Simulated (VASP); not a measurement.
# ZnS, core levels, initial state: which settings are enough?

ZnS, F-43m (no. 216), 2 atoms in the cell. PBE, core levels, initial state; PAW potentials Zn, S (PBE set). VASP 6.6.1.

Wanted: core level below the reference within 0.02 eV.

POSCAR:
```
ZnS
1.0
    0.0000000000      2.7020000000      2.7020000000
    2.7020000000      0.0000000000      2.7020000000
    2.7020000000      2.7020000000      0.0000000000
Zn S
1 1
Direct
    0.7500000000      0.7500000000      0.7500000000
    0.0000000000      0.0000000000      0.0000000000
```

The series start from ENCUT (eV): 450; k mesh: 7 × 7 × 7; EDIFF (eV): 1e-7; PREC: Accurate; LREAL: no; ALGO: Normal. Each series keeps the choices made before it, and each single choice may use up half of a tolerance.

## ENCUT (eV)

| ENCUT (eV) | Core level below the reference, largest deviation (eV) | SCF iterations | Time (s) |
|---|---|---|---|
| 300 | 0.059 | 14 | 3.6 |
| 350 | 0.039 | 14 | 3.6 |
| 450 | 0.003 | 14 | 5.7 |
| 500 | 0.005 | 14 | 6.3 |
| 550 | 0.005 | 14 | 7.5 |
| 700 (reference) | 0.000 | 14 | 8.9 |

Chosen: 450, the loosest value from which every tighter one stays within half of the tolerance.

## k mesh

| k mesh | Core level below the reference, largest deviation (eV) | SCF iterations | Time (s) |
|---|---|---|---|
| 3 × 3 × 3 | 0.140 | 13 | 3.0 |
| 5 × 5 × 5 | 0.011 | 14 | 3.8 |
| 6 × 6 × 6 | 0.003 | 14 | 4.8 |
| 7 × 7 × 7 | 0.001 | 14 | 5.7 |
| 8 × 8 × 8 | 0.000 | 14 | 6.7 |
| 10 × 10 × 10 (reference) | 0.000 | 14 | 8.9 |

Chosen: 6 × 6 × 6.

## EDIFF (eV)

| EDIFF (eV) | Core level below the reference, largest deviation (eV) | SCF iterations | Time (s) |
|---|---|---|---|
| 0.0001 | 0.002 | 11 | 4.0 |
| 1e-5 | 0.002 | 12 | 4.4 |
| 1e-6 | 0.002 | 12 | 4.7 |
| 1e-7 | 0.000 | 14 | 4.8 |
| 1e-8 (reference) | 0.000 | 16 | 5.7 |

Chosen: 0.0001.

## PREC

| PREC | Core level below the reference, largest deviation (eV) | SCF iterations | Time (s) |
|---|---|---|---|
| Accurate | 0.000 | 11 | 4.0 |
| Normal | 0.000 | 11 | 2.4 |

Chosen: Accurate; Normal would be accurate enough too and is faster here.

## LREAL

| LREAL | Core level below the reference, largest deviation (eV) | SCF iterations |
|---|---|---|
| no | 0.000 | 11 |
| Auto | 0.000 | 11 |

Chosen: no.

## ALGO

| ALGO | Core level below the reference, largest deviation (eV) | SCF iterations |
|---|---|---|
| Normal | 0.000 | 11 |
| Fast | 0.005 | 12 |
| All | 0.002 | 13 |

Chosen: Normal.

## All choices together

| Input | Core level below the reference, largest deviation (eV) |
|---|---|
| defaults, on a 6 × 6 × 6 mesh (naive) | 0.024 |
| chosen settings | 0.003 |
| reference settings throughout | 0.000 |

The tolerance is met.

Values of the reference run: Core level below the reference: 999.4, 149.4 eV below the valence top.

## The input

INCAR:
```
GGA = PE
PREC = Accurate
ENCUT = 450
EDIFF = 1E-4
LREAL = False
LASPH = True
ALGO = Normal
NELM = 120
LWAVE = False
LCHARG = False
ISMEAR = 0
SIGMA = 0.02
ICORELEVEL = 1
KPAR = 2
```

KPOINTS:
```
Automatic mesh
0
Gamma
  6 6 6
  0 0 0
```

Commands:
```
cat potpaw_PBE.64/Zn/POTCAR potpaw_PBE.64/S/POTCAR > POTCAR
mpirun -np 2 vasp_std > vasp.out
```

Limits: Levels are depths of Zn 2p, S 2p below the valence top.

The chosen input took VASP 6.6.1 4.0 s on 2 cores (Intel Xeon Platinum 8488C (Sapphire Rapids)), a shared host.

## An input that fails: threshold far too loose

It runs to its end, but against the unchanged starting input it is off by 0.135 eV in the core level below the reference.

Changes against the starting input:
```
- EDIFF = 1e-07
+ EDIFF = 0.01
```
